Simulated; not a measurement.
Input

```yaml
crystal:
  lattice:
    - [14.0, 0.0, 0.0]
    - [0.0, 14.4, 0.0]
    - [0.0, 0.0, 14.8]
  atoms:
    - { symbol: Ir, position: [0.5, 0.5, 0.5], spin: 1.0 }
  symmetry: { detect: false, time_reversal: true }
hamiltonian:
  xc: pbesol
  pseudopotentials:
    kind: paw
    paw:
      Ir: "pseudopotentials/Ir.paw"
basis:
  ecutwfc: 420
  fft_grid_basis: typed
kpoints:
  mp_grid: { grid: [1, 1, 1], shift: [0, 0, 0] }
magnetization:
  spin_polarized: true
scf:
  occupations: { method: fermi_dirac, width: 0.01 }
output:
  write_density: true
  write_potential: true
  elf: true
  volumetric_format: npy
```

and its output:

```
Warning: the record states the generating functional pbe (its physics header spells it `PBE`), which answers neither for hamiltonian.xc's functional nor for the pbesol family's — results may be inconsistent (PPs are generated against a specific XC)
Engine: dft, aarch64-unknown-linux-gnu
Pseudopotentials: kind: paw
Pseudopotential: Ir, paw, valence charge 17, recommended cutoff 420 eV (normal) 
Functional definition: PBEsol
  exchange = pbesol_x
  correlation = pbesol_c
Crystal: 1 atoms, lattice volume = 2983.680 Å³
Basis set: ecut = 420 eV, 58327 PW (Γ)
Bands: 13, of which v1, the nominal top of the filled ones, is band 9 counted from 1 (8 counted from 0)
Symmetry: 1 space group operations
k-points: 1
Non-local potential: Ir, projectors of the file, l = 0: 3, l = 1: 2, l = 2: 2, l = 3: 1
PAW form: soft (Blöchl's): semilocal exchange-correlation on the pseudo side does not see the compensation charge
PAW frozen core: Ir, regenerated for the run's functional, and the local potential with it (the file was generated under x = pbe(κ = 0.804, μ = 0.2195149727645171), c = pbe(β = 0.06672455060314922))
PAW one-centre angular grid: Ir, 590 points (default); XC on 64 Gauss nodes
Initial density: superposition of atomic densities (neutral atoms: chi_scale 0, normalization atom)
Starting moments: Σ|m| = 1 μB on 1 of 1 site
Initial wavefunctions: pseudopotential atomic-orbital guess
Functional: x = pbesol(κ = 0.804, μ = 0.12345679012345678), c = pbesol(β = 0.046)
iter 1 solved again at ethr=2.79e-4 eV; its pass at ethr=3.10e-3 eV (dr2=4.75e-2 eV) is discarded
SCF iter   1: F=—  HF=-11790.431364 eV  |F-HF|=—  |Δ(HF+E_count)|=         —  Δρ=6.79e-3 (↑6.79e-3 ↓5.93e-3)  dr2=4.75e-2  dr2_m=1.10e0  M=3.000 μB ∫|m|=3.004 μB  β_m=0.30  ethr=2.79e-4  ⟨swp⟩=2.5  Hψ=210  notcnv=0
Mixer restart at iter 1: flushing history
SCF iter   2: F=—  HF=-11790.320927 eV  |F-HF|=—  |Δ(HF+E_count)|=   1.10e-1  Δρ=4.68e-3 (↑4.68e-3 ↓4.04e-3)  dr2=2.83e-2  dr2_m=5.19e-1  M=3.000 μB ∫|m|=3.004 μB  β_m=0.63  ethr=2.79e-4  ⟨swp⟩=2.5  Hψ=46  notcnv=0
SCF iter   3: F=—  HF=-11790.290116 eV  |F-HF|=—  |Δ(HF+E_count)|=         —  Δρ=3.62e-3 (↑2.29e-4 ↓3.62e-3)  dr2=8.88e-2  dr2_m=9.10e-2  M=3.000 μB ∫|m|=3.005 μB  β_m=0.63  ethr=1.67e-4  ⟨swp⟩=3.5  Hψ=63  notcnv=0
Mixer restart at iter 3: flushing history
SCF iter   4: F=—  HF=-11790.654218 eV  |F-HF|=—  |Δ(HF+E_count)|=         —  Δρ=5.32e-3 (↑2.80e-4 ↓5.32e-3)  dr2=1.83e-1  dr2_m=2.02e-1  M=3.000 μB ∫|m|=3.006 μB  β_m=1.00  ethr=1.67e-4  ⟨swp⟩=2.0  Hψ=55  notcnv=0
SCF iter   5: F=—  HF=-11790.580896 eV  |F-HF|=—  |Δ(HF+E_count)|=   7.33e-2  Δρ=2.36e-3 (↑3.90e-4 ↓2.36e-3)  dr2=2.01e-1  dr2_m=3.65e-2  M=3.000 μB ∫|m|=3.008 μB  β_m=0.63  ethr=2.94e-4  ⟨swp⟩=2.5  Hψ=56  notcnv=0
SCF iter   6: F=—  HF=-11790.615084 eV  |F-HF|=—  |Δ(HF+E_count)|=   3.42e-2  Δρ=9.74e-4 (↑5.98e-4 ↓9.74e-4)  dr2=3.58e-2  dr2_m=9.21e-3  M=3.000 μB ∫|m|=3.013 μB  β_m=0.68  ethr=2.94e-4  ⟨swp⟩=3.5  Hψ=71  notcnv=0  defer=1
...
SCF iter  20: F=-11790.647298 eV  HF=-11790.647298 eV  |F-HF|=4.63e-9  |Δ(HF+E_count)|=   2.16e-8  Δρ=8.31e-7 (↑1.14e-7 ↓8.31e-7)  dr2=1.38e-8  dr2_m=4.80e-9  M=3.000 μB ∫|m|=3.011 μB  ethr=3.66e-11  ⟨swp⟩=3.0  Hψ=63  notcnv=0
SCF 1 converged in 20 iterations: F = -11790.647298 eV  dr2 = 1.38e-8
iteration 20: the least curvature of the free energy that was read at this close is 0.001 (0.123 in the run's own bands): near zero (its residual is 0.005), and the free energy falls along no way that was tried (none was if the reading's last walks met no value under 0.05)
WARN: The output density's exchange-correlation potential varies sharply where the density is thin. Do not read a vacuum level from v_tot or v_xc, or from such a field of the output density. On a cell that repeats whose density bears no net charge and no dipole along the vacuum's axis use v_es (v_loc + v_h of the components); under efield.dipole_correction with no amplitude use v_es + v_field, which holds any external_charges[].barrier, or the levels of the report's work_function block, which leave it out; under a non-zero efield.amplitude the vacuum is tilted and has no level; on a cell that repeats and bears such a dipole with no correction it is tilted too, and efield.dipole_correction with no amplitude gives each side of its ramp a level where efield: is served; in a cell that repeats whose density bears a net charge (total_charge, or a fill off its count) it is curved and has none; of a slab under crystal.periodic whose density bears no net charge use v_es, which has a level on each side, short of where the two are joined; of another it falls or rises all the way out and has none; of a slab beside external_charges read slab_vacuum_level instead, which it has where they leave it neutral. The grid or the basis barely resolves most such structure, and the values can differ between equally converged runs; as a rule a tighter scf.convergence.dr2_threshold does not remove it. Where the density itself ripples (under the LDA too) a higher basis.ecutwfc lessens it. The files hold the spikes' plane waves up to the density's cutoff. Files: v_tot_of_output_density and the like, and their columns of v_z.tsv (output.write_potential); v_xc_of_output_density and the like, and their columns of v_comp_z.tsv (output.write_potential_components). Measured: with its Gaussian average of σ = 0.25 Å subtracted twice, the exchange-correlation potential is over 0.1 eV at 7057 of the grid points where the equally averaged density (valence and model cores) is under 1e-3 e/Å³, and 2.74 eV at the most among them, at an averaged density of 7.2e-6 e/Å³. The input density's (outcome.potential() and, of a run that writes arrays, v_tot and v_xc) is over 0.1 eV, so measured, at 7053 points of its own thin density, 2.74 eV at the most. See output.write_potential in the manual, Limitations
SCF converged after 20 iterations
Magnetization: 3.0000 μB (10.0000 up, 7.0000 down)
Absolute magnetization: 3.0115 μB (∫|ρ↑−ρ↓|, with the PAW one-centre terms)
Spin contamination: 0.0022 ħ² per cell (⟨S²⟩ above its minimum at these occupations)
Per-site moments (μB) at R_I (Å): [(3.0000025501715295, 5.775)]
Free energy (F): -11790.647298 eV
Harris-Foulkes:  -11790.647298 eV  (|F-HF|=4.63e-9)
Internal energy: -11790.647253 eV  (E = F + TS)
E sigma→0 (E₀):  -11790.647276 eV
Entropy (-TS):   -0.000045 eV (-0.045 meV/atom)
Fermi energy:    -4.866753 eV
--- Per-component energies (eV) ---
  E_band       = -561.489049
  E_kinetic    = 619.612563
  E_local      = -4729.827527  (includes V_loc(G=0)·N_el)
  E_nonlocal   = 82.184979
  E_hartree    = 1996.794496
  E_xc         = -259.006058
  E_vxc        = -289.459834  (∫ρ·V_xc dr)
  E_paw        = -9090.907838  (= ΣΔE_a)
  E_vpaw       = -237.580956  (= ΣTr[D̂ρ^β])
  E_aug_tail   = 0.000062  (compensation charges beyond the density's cutoff)
  E_ewald      = -409.763215
  E_core_change = 0.265285  (= ΣΔE_core)
  E_smearing   = -0.000045  (= −TS)
  E_closure    = 0.000000  (closes the sum)
  Σ components = -11790.647298   (vs F -11790.647298, Δ=0.00e0)
--- Band table (eV) ---
  k-point 0 ↑: bands = ["-96.3408", "-53.4144", "-53.4141", "-53.2197", "-6.9451", "-6.9451", "-6.5048", "-6.1877", "-6.1875", "-5.7649", "-1.1486", "-1.1475", "-0.8276"]
  k-point 0 ↓: bands = ["-95.3179", "-52.0863", "-52.0860", "-51.9175", "-5.1036", "-5.1036", "-4.9501", "-4.7834", "-4.4356", "-4.4355", "-0.4892", "-0.3530", "-0.3483"]
```

Command:

```sh
dft run input.yaml --threads 4 --pin off --max-ram 8192MiB --backend cpu --events-out ev --progress --plain --runs-dir out
```

On 4 threads of Arm Neoverse V2 (shared host) this took about 36 s of wall time and 130 s of CPU time, with 1.6 GiB at the peak.
